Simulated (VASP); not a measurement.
The system is ZnP.

```xyz
2
Lattice="3.4194 0.0000 0.0000 0.0000 3.4194 0.0000 0.0000 0.0000 3.4194" Properties=species:S:1:pos:R:3 pbc="T T T"
Zn    0.0000    0.0000    0.0000
P     1.7097    1.7097    1.7097
```

The cell was built by a generator and needn't be a form met in nature.

Base run:

| Quantity | Value |
| --- | --- |
| Program | VASP 6.6.1 |
| Functional | PBE |
| Potentials or basis | VASP PAW PBE potentials, release 64 (Zn, P) |
| Cutoff | 520 eV |
| k mesh | 8 × 8 × 8 |
| Occupations | fermi-dirac, width 0.05 eV |
| Spin | no spin polarisation |

Its results: pressure -11.8 GPa.

The run is repeated on the same cell with these changes: functional from PBE to revPBE. What comes out?

Pressure -10.7 GPa.

revPBE binds less tightly than PBE, so the same cell stands under more pressure.

Caveats: the PAW data sets were made with another functional, which shifts forces and pressure a little (some runs).

Not every run made on this cell is shown here.

Wall-clock times with 2 atoms in the input: revPBE band structure, 25 s; PBE band structure, 25 s. They ran on one MPI rank of Intel Xeon Platinum 8488C (Sapphire Rapids). The times give a sense of scale, and aren't a controlled comparison. The hosts were shared, so the times are rough.
